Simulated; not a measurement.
Free-standing sheet of GeH (a trial structure of the chair type), cell area 14.153 Å²:

```yaml
crystal:
  lattice:
    - [4.04261, 0.00000, 0.00000]
    - [-2.02130, 3.50100, 0.00000]
    - [0.00000, 0.00000, 32.00000]
  periodic: [true, true, false]
  atoms:
    - { symbol: Ge, position: [0.33333, 0.66667, 0.51159] }
    - { symbol: Ge, position: [0.66667, 0.33333, 0.48841] }
    - { symbol: H, position: [0.33333, 0.66667, 0.56004] }
    - { symbol: H, position: [0.66667, 0.33333, 0.43996] }
```

All numbers below come from an electronic-structure code, DFT PBE+D3(BJ), scalar-relativistic, plane waves, PAW. Cutoff 420 eV; k points 9×9×1 on the computed 4-atom cell (Γ-centred); Gaussian smearing, width 0.02 eV; no spin polarisation. No periodic images along c.

In an external field along +c, atoms held, its energy changes by -5.979 meV a cell at +0.2 V/Å and by -5.979 meV at −0.2 V/Å.

Problem. What dipole and polarisability along c does the sheet have?

Solution. ΔE = −pF − αF²/2. The odd part gives p = −[ΔE(+F) − ΔE(−F)]/(2F) = 0.0000 e·Å a cell (none within the accuracy). The even part gives α = −[ΔE(+F) + ΔE(−F)]/F² = 0.2989 e·Å²/V.

Problem. What thickness does that polarisability stand for?

Solution. α/(ε0·A) = 0.2989 × 180.95/14.153 = 3.82 Å. For a slab of thickness t and dielectric constant ε this equals t(1 − 1/ε), so it is the thickness over which the sheet would screen the field wholly.

Problem. Predict the energy change at +0.35 V/Å.

Solution. −p·0.35 − α·0.35²/2 = -18.31 meV; the calculation gives -18.32 meV, so the response is still linear.

Wall times with 4 atoms in the input: PBE+D3(BJ) single point (3 runs), 19 to 20 s each; PBE+D3(BJ) cell relaxation, 51 s. They ran on one thread (processor not recorded). The times give a sense of scale, and aren't a controlled comparison. The program was a development build.
